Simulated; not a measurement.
Theory: DFT PBE, scalar-relativistic, plane waves, PAW. Cutoff 420 eV, Γ-centred meshes of about 0.25 Å⁻¹ or finer for metals and 0.3 Å⁻¹ for insulators (2π included), Gaussian smearing. No spin polarisation.

All energies are static (0 K, no zero-point motion).

Compare these two cells of AlB2Sb3, each relaxed at this level.

1.

```cif
data_structure
_symmetry_space_group_name_H-M 'I-4m2'
_symmetry_Int_Tables_number 119
_cell_length_a 3.9183
_cell_length_b 3.9183
_cell_length_c 17.1475
_cell_angle_alpha 90.000
_cell_angle_beta 90.000
_cell_angle_gamma 90.000
_cell_volume 263.27
loop_
_atom_site_label
_atom_site_type_symbol
_atom_site_symmetry_multiplicity
_atom_site_Wyckoff_symbol
_atom_site_fract_x
_atom_site_fract_y
_atom_site_fract_z
_atom_site_occupancy
Al1 Al 2 a 0.00000 0.00000 0.00000 1
B1 B 4 e 0.50000 0.50000 0.17578 1
Sb1 Sb 4 f 0.50000 0.00000 0.10092 1
Sb2 Sb 2 c 0.00000 0.50000 0.25000 1
```

2.

```cif
data_structure
_symmetry_space_group_name_H-M 'Imm2'
_symmetry_Int_Tables_number 44
_cell_length_a 3.9116
_cell_length_b 11.8640
_cell_length_c 5.6548
_cell_angle_alpha 90.000
_cell_angle_beta 90.000
_cell_angle_gamma 90.000
_cell_volume 262.42
loop_
_atom_site_label
_atom_site_type_symbol
_atom_site_symmetry_multiplicity
_atom_site_Wyckoff_symbol
_atom_site_fract_x
_atom_site_fract_y
_atom_site_fract_z
_atom_site_occupancy
Al1 Al 2 a 0.00000 0.00000 0.00181 1
B1 B 4 d 0.00000 0.32846 0.00188 1
Sb1 Sb 4 d 0.00000 0.18406 0.27411 1
Sb2 Sb 2 b 0.50000 0.00000 0.69620 1
```

Problem. Which would you expect to be lower, and how large is the difference?

Solution. Cell 2 is lower, by 27 meV/atom. Cell 1 has Al and B ordered on zinc blende sites, space group I-4m2 (No. 119), 21.9 Å³/atom and a gap of 0.25 eV on its mesh; cell 2 has Al and B ordered on zinc blende sites, space group Imm2 (No. 44), 21.9 Å³/atom and a gap of 0.26 eV. Counting Sb atoms around Al and B (those within 1.25 times the shortest such distance or 1.15 times the sum of covalent radii), cell 1 and cell 2 both have Al 4, B 4. Even the lower one lies +0.31 eV/atom against the reference forms of the elements (uncorrected), so neither is stable at this level. Both come from trial cells of a structure search, whose lowest cell (Cmc2_1, 21.7 Å³/atom) lies 24 meV/atom below the lower of the two.

Spin–orbit coupling, which can matter for Sb, is left out. Kohn–Sham gaps at this level usually fall short of measured ones. The missing spin–orbit coupling can work the other way here. Small gaps are read on the mesh alone, and bands can cross between its points. Cells relaxed within their symmetry can be saddle points. Some structure types and database cells were kept out of the candidates from the start, so a known form may be missing.

Timing: 3 of the runs behind this (PBE cell relaxation; inputs of 6 to 12 atoms) took 4.3 to 7.2 min of wall time each, on one thread of Intel Xeon at 2.7 GHz. Launch command: `dft run input.yaml --threads 1 --pin off --max-ram 2560MiB --backend cpu --events-out ev --progress --plain --runs-dir out`. The hosts were shared, so the times are rough. The program was a development build.
